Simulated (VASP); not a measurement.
# BN: layer in an electric field

BN, sheet, 2 atoms in the cell. LDA; PAW potentials N, B (LDA set).

Vacuum (Å): 24; k-point spacing in the plane (1/Å): 0.16; In-plane mesh in multiples of three: yes; Starting cell: layer relaxed first with the same functional; Layers: 1; Field step (eV/Å): 0.05.

## Input

INCAR.step1:
```
SYSTEM = BN
PREC = Accurate
ENCUT = 725
EDIFF = 1E-8
ISMEAR = 0
SIGMA = 0.02
LREAL = .FALSE.
LASPH = .TRUE.
ALGO = Normal
NELM = 150
LWAVE = .FALSE.
LCHARG = .FALSE.
GGA = CA
KPAR = 4
LDIPOL = .TRUE.
IDIPOL = 3
DIPOL = 0.5 0.5 0.5
AMIN = 0.01
EFIELD = -0.05
```

INCAR.step2, as INCAR.step1 but for:
```
- EFIELD = -0.05
```

INCAR.step3 changes the same tag again: EFIELD = 0.05.

KPOINTS:
```
Automatic mesh
0
Gamma
  21 21 1
  0 0 0
```

POSCAR:
```
BN
1.0
    2.4894083377      0.0000000000      0.0000000000
   -1.2447041689      2.1558908609      0.0000000000
    0.0000000000      0.0000000000     24.0000000000
N B
1 1
Direct
    0.0000000000      0.0000000000      0.5000000000
    0.3333333334      0.6666666666      0.5000000000
```

Commands (each step's output is kept before the next begins):
```
cat potpaw_LDA.64/N/POTCAR potpaw_LDA.64/B/POTCAR > POTCAR
cp INCAR.step1 INCAR
mpirun -np 4 vasp_std > vasp.out
rm WAVECAR CHG
cp INCAR.step2 INCAR
mpirun -np 4 vasp_std > vasp.out
rm WAVECAR CHG
cp INCAR.step3 INCAR
mpirun -np 4 vasp_std > vasp.out
```

## Result

- Polarisability along the normal (Å³ per cell): 0.89
- 4 pi alpha over area (Å): 2.08

Field series:

| EFIELD (eV/Å) | dipole along z (e Å, as printed) | gap on the mesh (eV) |
|---|---|---|
| -0.050 | -0.0031 | 4.599 |
| 0.000 | -0.0000 | 4.600 |
| 0.050 | 0.0031 | 4.599 |

Limits: The ions are held, so this is the electronic part of the response.

VASP 6.6.1 took 101 s on 4 cores (AMD EPYC 9R45 (Zen 5)), a shared host.
